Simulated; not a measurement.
## A sheet of CF under strain

A free-standing layer, 4 atoms in a cell of 2.598 × 2.598 Å at 120° (chair type), 3.24 Å between its outer nuclei, built from a prototype, its stability not tested in these runs. The program: PBE+D3(BJ), PAW, 420 eV, 12×12×1 mesh. It is strained by x per cent equally along both axes, atoms relaxed; y is the tensile stress along x per length. The small cell can't ripple, as a free sheet would under compression.

```tsv
x (%)	y (N/m)
-4.0	?
-2.0	-5.88
0.0	0.00
2.0	4.73
4.0	8.46
7.0	12.51
```

Problem. Fit y = c1 x + c2 x² to the other rows, give the stiffness, and predict the missing row.

Solution. Least squares on the rows shown. y = 2.637 x − 0.1226 x². The stiffness C11 + C12 is 100 c1 = 264 N/m, and the parabola would peak at x = 11 %, far outside the rows, so that is no strength. At x = -4.0 the fit asked for gives -12.51 N/m. The run gave -13.12 N/m, so the fit is 0.61 N/m too high, 2.4 % of the span of the series, against an rms of 0.09 N/m on the fitted rows. The row lies outside the fitted range. With a term in x³ added, a fit to the same known rows predicts -13.06 N/m, so most of the miss is curvature that the known rows already hold.

Wall time of the runs with 4 atoms in the input, where recorded: PBE+D3(BJ) cell relaxation, 9.1 s; PBE+D3(BJ) relaxation (5 runs), 13 to 23 s each. They ran on one thread (processor not recorded). The times give a sense of scale, and aren't a controlled comparison. The program was a development build.
